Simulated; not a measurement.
Al3BP4 as one 8-atom ordering on the zincblende lattice: a single-point calculation (PBE0). The geometry is the r2SCAN minimum.

```yaml
crystal:
  lattice:
    - [-2.6298954552, 2.6298954552, 5.2200621692]
    - [2.6298954552, -2.6298954552, 5.2200621692]
    - [2.6298954552, 2.6298954552, -5.2200621692]
  atoms:
    - { symbol: B, position: [0.0, 0.0, 0.0] }
    - { symbol: P, position: [0.3338996754, 0.3338996754, 0.4392291497] }
    - { symbol: Al, position: [0.75, 0.25, 0.5] }
    - { symbol: P, position: [0.1053294743, 0.6661003246, 0.0] }
    - { symbol: Al, position: [0.5, 0.5, 0.0] }
    - { symbol: P, position: [0.8946705257, 0.8946705257, 0.5607708503] }
    - { symbol: Al, position: [0.25, 0.75, 0.5] }
    - { symbol: P, position: [0.6661003246, 0.1053294743, 0.0] }
kpoints:
  mp_grid: { grid: [4, 4, 4] }
  band_path:
    path:
      - [0.0, 0.0, 0.0]
      - [0.0, 0.0, 0.5]
      - [0.25, 0.25, 0.25]
      - [0.0, 0.5, 0.0]
      - [0.5, 0.5, -0.5]
      - [0.3134549677, 0.6865450323, -0.3134549677]
      - [-0.3134549677, 0.3134549677, 0.3134549677]
      - [-0.1269099353, 0.1269099353, 0.5]
      - [0.5, 0.5, -0.1269099353]
    npoints: 1
hamiltonian:
  xc: pbe0
scf:
  occupations: { method: fixed }
  n_extra_bands: 6
output:
  forces: true
  stress: true
  eigenvalues: true
  write_density: true
  write_potential: true
  elf: true
  volumetric_format: npy
```

Some lines of the output have been replaced by numbered gaps.
```
Pseudopotential: B, paw, valence charge 3, recommended cutoff 420 eV (normal)
Pseudopotential: P, paw, valence charge 5, recommended cutoff 420 eV (normal)
Pseudopotential: Al, paw, valence charge 3, recommended cutoff 420 eV (normal)
Functional definition: PBE0
Crystal: 8 atoms, lattice volume = 144.415 Å³
Basis set: ecut = 420 eV, 2833 PW (Γ)
Bands: 22, of which v1, the nominal top of the filled ones, is band 16 counted from 1 (15 counted from 0)
[1]
hybrid outer 1: dexx = +2.228e-2 eV, tail = 1.91e-5 eV
hybrid outer 2: dexx = +2.866e-6 eV, tail = 6.40e-9 eV, Δε = 1.40e-3 eV, ΔF = 6.28e-3 eV/Å
hybrid SCF converged: 2 outer / 13 inner (+4 warm-up)
Free energy (F): -4799.742668 eV
[2]
--- Per-component energies (eV) ---
  E_band       = -11.515904
  E_kinetic    = 399.673061
  E_local      = -346.551434
  E_nonlocal   = 175.959666
  E_hartree    = 108.205749
  E_xc         = -309.372730
  E_vxc        = -288.319875
  E_exx        = -61.947759
  E_paw        = -3789.938747
  E_vpaw       = -44.793233
  E_ewald      = -975.340274
  E_core_change = -0.430202
--- Forces (eV/Å), atoms counted from 1 ---
[3]
--- Stress (GPa, compression-positive) ---
       -0.575592       0.000000       0.000000
        0.000000      -0.575592       0.000000
        0.000000       0.000000      -0.605671
  P = ⅓ Tr σ = -0.5856 GPa (-5.856 kbar)
--- Band table (eV; the first three rows and the last of 13) ---
[4]
```

The rows of the band table are 0: (0, 0, 0) = Γ, 1: (0, 0, 1/4), 2: (0, 0, -1/2) = X, 12: (-1/2, -1/2, -1/2) = M.

Q: Give the withheld lines. They hold the Fermi energy and the band table, the forces, the symmetry found.

A:
```
[1]
Symmetry: 8 space group operations
Space group: I-42m (ITA 121)
[2]
Fermi energy:    5.218819 eV
[3]
  atom   1  B       0.00000      0.00000      0.00000
  atom   2  P     -0.04769    -0.04769    -0.05028
  atom   3  Al      0.00000      0.00000      0.00000
  atom   4  P       0.04769    -0.04769      0.05028
  atom   5  Al      0.00000      0.00000      0.00000
  atom   6  P       0.04769      0.04769    -0.05028
  atom   7  Al      0.00000      0.00000      0.00000
  atom   8  P     -0.04769      0.04769      0.05028
[4]
  k-point 0: bands = […, 1.0644, 2.6309, 2.6309, 5.0934, 5.2188, 5.2188, 7.6891, 8.5229, 10.4156, 10.4156, …]
  k-point 1: bands = […, 2.3982, 2.5050, 3.2018, 3.4984, 3.8044, 4.9815, 8.5966, 10.1155, 10.4793, 10.7701, …]
  k-point 2: bands = […, 3.2698, 3.7865, 3.8867, 4.2170, 4.3748, 4.5258, 8.5823, 9.9177, 9.9877, 10.6404, …]
  k-point 12: bands = […, 2.4436, 2.7104, 3.3196, 3.3196, 3.8720, 3.8720, 8.0724, 8.0724, 8.4783, 8.9333, …]
```
Only the leading digits can be foreseen; the rest is this run's record.

The PBE0 gap is direct at Γ: 2.47 eV. Edges are sought over the mesh and the listed points. The mean pressure at these positions is -0.6 GPa, compression counted positive. The stress of a hybrid is loosely converged here. The largest force is 0.08 eV/Å.

Run as `dft run input.yaml --threads 4 --pin off --max-ram 6451MiB --backend cpu --events-out ev --progress --plain --runs-dir out`. It took 3.5 min on 4 threads of Intel(R) Xeon(R) Processor @ 2.50GHz (Skylake/Cascade Lake), on a shared host, load about 0.9 per core; peak host memory 2.1 GiB.

These are computed values for a spin-unpolarised cell that may be hypothetical; none is a measurement.

The meshes of the hybrids are coarse, so their gaps aren't converged to the digits shown.
